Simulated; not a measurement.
# H started in the widest void in zincblende ZnO, 65 atoms, charge −1

A calculation with the program (PAW, plane waves); the settings stand in the input.

Input:

```yaml
crystal:
  lattice:
    - [9.097311, 0.000000, 0.000000]
    - [0.000000, 9.097311, 0.000000]
    - [0.000000, 0.000000, 9.097311]
  atoms:
    - { symbol: Zn, position: [0.996929, 0.996570, 0.998900] }
    - { symbol: Zn, position: [0.998964, 0.998612, 0.497897] }
    - { symbol: Zn, position: [0.001500, 0.496745, 0.999574] }
    - { symbol: Zn, position: [0.997462, 0.497420, 0.499515] }
    - { symbol: Zn, position: [0.497111, 0.001129, 0.999571] }
    - { symbol: Zn, position: [0.497794, 0.997116, 0.499516] }
    - { symbol: Zn, position: [0.504030, 0.503679, 0.992983] }
    - { symbol: Zn, position: [0.497595, 0.497220, 0.495859] }
    - { symbol: Zn, position: [0.249451, 0.249094, 0.998818] }
    - { symbol: Zn, position: [0.248560, 0.248202, 0.498275] }
    - { symbol: Zn, position: [0.245670, 0.749507, 0.999597] }
    - { symbol: Zn, position: [0.249447, 0.748743, 0.499160] }
    - { symbol: Zn, position: [0.749877, 0.245309, 0.999594] }
    - { symbol: Zn, position: [0.749115, 0.249091, 0.499157] }
    - { symbol: Zn, position: [0.741549, 0.741172, 0.991255] }
    - { symbol: Zn, position: [0.749878, 0.749515, 0.495395] }
    - { symbol: Zn, position: [0.248184, 0.998613, 0.248678] }
    - { symbol: Zn, position: [0.249800, 0.997118, 0.747514] }
    - { symbol: Zn, position: [0.249797, 0.497421, 0.247178] }
    - { symbol: Zn, position: [0.246139, 0.497231, 0.747314] }
    - { symbol: Zn, position: [0.749184, 0.996567, 0.246642] }
    - { symbol: Zn, position: [0.749858, 0.001134, 0.746828] }
    - { symbol: Zn, position: [0.749848, 0.496751, 0.251202] }
    - { symbol: Zn, position: [0.743282, 0.503685, 0.753769] }
    - { symbol: Zn, position: [0.998970, 0.247825, 0.248682] }
    - { symbol: Zn, position: [0.997464, 0.249447, 0.747496] }
    - { symbol: Zn, position: [0.996920, 0.748820, 0.246632] }
    - { symbol: Zn, position: [0.001498, 0.749497, 0.746828] }
    - { symbol: Zn, position: [0.497782, 0.249453, 0.247178] }
    - { symbol: Zn, position: [0.497602, 0.245778, 0.747314] }
    - { symbol: Zn, position: [0.497120, 0.749489, 0.251202] }
    - { symbol: Zn, position: [0.504044, 0.742894, 0.753777] }
    - { symbol: O, position: [0.123059, 0.122691, 0.123232] }
    - { symbol: O, position: [0.123523, 0.123139, 0.622874] }
    - { symbol: O, position: [0.123459, 0.623059, 0.126008] }
    - { symbol: O, position: [0.123552, 0.623055, 0.620428] }
    - { symbol: O, position: [0.623402, 0.123087, 0.126000] }
    - { symbol: O, position: [0.623412, 0.123184, 0.620437] }
    - { symbol: O, position: [0.622874, 0.622523, 0.135830] }
    - { symbol: O, position: [0.623929, 0.623586, 0.611233] }
    - { symbol: O, position: [0.375977, 0.375630, 0.120222] }
    - { symbol: O, position: [0.372876, 0.372508, 0.622594] }
    - { symbol: O, position: [0.372434, 0.873981, 0.124064] }
    - { symbol: O, position: [0.375989, 0.870154, 0.625705] }
    - { symbol: O, position: [0.874346, 0.372074, 0.124065] }
    - { symbol: O, position: [0.870503, 0.375636, 0.625696] }
    - { symbol: O, position: [0.869272, 0.868923, 0.118997] }
    - { symbol: O, position: [0.874352, 0.873983, 0.622139] }
    - { symbol: O, position: [0.373165, 0.123143, 0.373238] }
    - { symbol: O, position: [0.370734, 0.123181, 0.873119] }
    - { symbol: O, position: [0.370729, 0.623050, 0.373268] }
    - { symbol: O, position: [0.361511, 0.623587, 0.873647] }
    - { symbol: O, position: [0.873520, 0.122678, 0.372759] }
    - { symbol: O, position: [0.876282, 0.123090, 0.873119] }
    - { symbol: O, position: [0.876274, 0.623062, 0.373177] }
    - { symbol: O, position: [0.886142, 0.622535, 0.872592] }
    - { symbol: O, position: [0.123516, 0.372804, 0.373236] }
    - { symbol: O, position: [0.123545, 0.370357, 0.873105] }
    - { symbol: O, position: [0.123060, 0.873159, 0.372770] }
    - { symbol: O, position: [0.123463, 0.875925, 0.873124] }
    - { symbol: O, position: [0.623405, 0.370361, 0.373266] }
    - { symbol: O, position: [0.623947, 0.361162, 0.873660] }
    - { symbol: O, position: [0.623404, 0.875918, 0.373181] }
    - { symbol: O, position: [0.622885, 0.885753, 0.872585] }
    - { symbol: H, position: [0.624038, 0.623667, 0.873769] }
  symmetry: { detect: false }
kpoints:
  mp_grid: { grid: [1, 1, 1], shift: [0.25, 0.25, 0.25] }
hamiltonian:
  xc: pbesol
total_charge: -1
scf:
  occupations: { method: fermi_dirac, width: 0.01 }
neb:
  images: 5
  f_tol: 0.06
  max_iterations: 90
  relax_end_points: true
  final_atoms:
    - { symbol: Zn, position: [0.996929, 0.996570, 0.998900] }
    - { symbol: Zn, position: [0.998964, 0.998612, 0.497897] }
    - { symbol: Zn, position: [0.001500, 0.496745, 0.999574] }
    - { symbol: Zn, position: [0.997462, 0.497420, 0.499515] }
    - { symbol: Zn, position: [0.497111, 0.001129, 0.999571] }
    - { symbol: Zn, position: [0.497794, 0.997116, 0.499516] }
    - { symbol: Zn, position: [0.504030, 0.503679, 0.992983] }
    - { symbol: Zn, position: [0.497595, 0.497220, 0.495859] }
    - { symbol: Zn, position: [0.249451, 0.249094, 0.998818] }
    - { symbol: Zn, position: [0.248560, 0.248202, 0.498275] }
    - { symbol: Zn, position: [0.245670, 0.749507, 0.999597] }
    - { symbol: Zn, position: [0.249447, 0.748743, 0.499160] }
    - { symbol: Zn, position: [0.749877, 0.245309, 0.999594] }
    - { symbol: Zn, position: [0.749115, 0.249091, 0.499157] }
    - { symbol: Zn, position: [0.741549, 0.741172, 0.991255] }
    - { symbol: Zn, position: [0.749878, 0.749515, 0.495395] }
    - { symbol: Zn, position: [0.248184, 0.998613, 0.248678] }
    - { symbol: Zn, position: [0.249800, 0.997118, 0.747514] }
    - { symbol: Zn, position: [0.249797, 0.497421, 0.247178] }
    - { symbol: Zn, position: [0.246139, 0.497231, 0.747314] }
    - { symbol: Zn, position: [0.749184, 0.996567, 0.246642] }
    - { symbol: Zn, position: [0.749858, 0.001134, 0.746828] }
    - { symbol: Zn, position: [0.749848, 0.496751, 0.251202] }
    - { symbol: Zn, position: [0.743282, 0.503685, 0.753769] }
    - { symbol: Zn, position: [0.998970, 0.247825, 0.248682] }
    - { symbol: Zn, position: [0.997464, 0.249447, 0.747496] }
    - { symbol: Zn, position: [0.996920, 0.748820, 0.246632] }
    - { symbol: Zn, position: [0.001498, 0.749497, 0.746828] }
    - { symbol: Zn, position: [0.497782, 0.249453, 0.247178] }
    - { symbol: Zn, position: [0.497602, 0.245778, 0.747314] }
    - { symbol: Zn, position: [0.497120, 0.749489, 0.251202] }
    - { symbol: Zn, position: [0.504044, 0.742894, 0.753777] }
    - { symbol: O, position: [0.123059, 0.122691, 0.123232] }
    - { symbol: O, position: [0.123523, 0.123139, 0.622874] }
    - { symbol: O, position: [0.123459, 0.623059, 0.126008] }
    - { symbol: O, position: [0.123552, 0.623055, 0.620428] }
    - { symbol: O, position: [0.623402, 0.123087, 0.126000] }
    - { symbol: O, position: [0.623412, 0.123184, 0.620437] }
    - { symbol: O, position: [0.622874, 0.622523, 0.135830] }
    - { symbol: O, position: [0.623929, 0.623586, 0.611233] }
    - { symbol: O, position: [0.375977, 0.375630, 0.120222] }
    - { symbol: O, position: [0.372876, 0.372508, 0.622594] }
    - { symbol: O, position: [0.372434, 0.873981, 0.124064] }
    - { symbol: O, position: [0.375989, 0.870154, 0.625705] }
    - { symbol: O, position: [0.874346, 0.372074, 0.124065] }
    - { symbol: O, position: [0.870503, 0.375636, 0.625696] }
    - { symbol: O, position: [0.869272, 0.868923, 0.118997] }
    - { symbol: O, position: [0.874352, 0.873983, 0.622139] }
    - { symbol: O, position: [0.373165, 0.123143, 0.373238] }
    - { symbol: O, position: [0.370734, 0.123181, 0.873119] }
    - { symbol: O, position: [0.370729, 0.623050, 0.373268] }
    - { symbol: O, position: [0.361511, 0.623587, 0.873647] }
    - { symbol: O, position: [0.873520, 0.122678, 0.372759] }
    - { symbol: O, position: [0.876282, 0.123090, 0.873119] }
    - { symbol: O, position: [0.876274, 0.623062, 0.373177] }
    - { symbol: O, position: [0.886142, 0.622535, 0.872592] }
    - { symbol: O, position: [0.123516, 0.372804, 0.373236] }
    - { symbol: O, position: [0.123545, 0.370357, 0.873105] }
    - { symbol: O, position: [0.123060, 0.873159, 0.372770] }
    - { symbol: O, position: [0.123463, 0.875925, 0.873124] }
    - { symbol: O, position: [0.623405, 0.370361, 0.373266] }
    - { symbol: O, position: [0.623947, 0.361162, 0.873660] }
    - { symbol: O, position: [0.623404, 0.875918, 0.373181] }
    - { symbol: O, position: [0.622885, 0.885753, 0.872585] }
    - { symbol: H, position: [0.499038, 0.498667, 0.748769] }
```

Started with:

```sh
dft run in.yaml --threads 8 --pin off --max-ram 118750MiB --runs-dir r --events-out ev --progress --plain --backend cuda --devices 0, --max-vram 170GiB
```

The output:

```
6    -0.00297119     0.00129892
  atom  36  O      0.00099079    -0.00287201     0.00014177
  atom  37  O     -0.00182896     0.00413823     0.00178250
  atom  38  O     -0.00158926     0.00210718    -0.00029392
  atom  39  O     -0.00251549    -0.00340771     0.00413212
  atom  40  O     -0.00439735    -0.00542986     0.00376858
  atom  41  O      0.00169853     0.00141212    -0.00251833
  atom  42  O     -0.00103602    -0.00094345    -0.00075933
  atom  43  O     -0.00106363     0.00073060     0.00039089
  atom  44  O      0.00144094    -0.00252323     0.00167599
  atom  45  O      0.00084280    -0.00109559     0.00050884
  atom  46  O     -0.00222709     0.00106493     0.00179094
  atom  47  O      0.00250994     0.00213044     0.00177763
  atom  48  O      0.00049549     0.00087407    -0.00037778
  atom  49  O     -0.00119083     0.00271778     0.00092559
  atom  50  O     -0.00062264     0.00222502    -0.00136888
  atom  51  O     -0.00052473    -0.00275343     0.00076699
  atom  52  O      0.00296393    -0.00537967    -0.00436092
  atom  53  O      0.00121675     0.00307000     0.00210669
  atom  54  O      0.00205392     0.00400516    -0.00169814
  atom  55  O      0.00208783    -0.00305126     0.00289552
  atom  56  O      0.00350559    -0.00379739    -0.00229944
  atom  57  O      0.00142233    -0.00131443     0.00123216
  atom  58  O      0.00144238    -0.00021710    -0.00103750
  atom  59  O      0.00143766     0.00121945     0.00140287
  atom  60  O      0.00310247     0.00171724    -0.00150866
  atom  61  O     -0.00168168    -0.00049263     0.00095221
  atom  62  O     -0.00500383     0.00228076    -0.00490736
  atom  63  O     -0.00161660     0.00199731     0.00278912
  atom  64  O     -0.00297517     0.00366911    -0.00225780
  atom  65  H     -0.00128937    -0.00100223    -0.00193828
  max |Σ_I F_I| component: 3.17e-5 eV/Å
End of that report.
Error: Image 6 of the NEB, an end point, was to be relaxed (`neb.relax_end_points`), and it is not shown to lie in another minimum than the other end point. Relax both end points, each by itself: where they come to one geometry there is no path between them; else run the band between what they come to
```

No converged result was reached.

Run time: the PBEsol path search behind this (65 atoms in its input) lasted 10 s of wall time on one NVIDIA GB200 GPU, with 8 threads of Arm Neoverse V2. The host was shared, and the program was a development build.
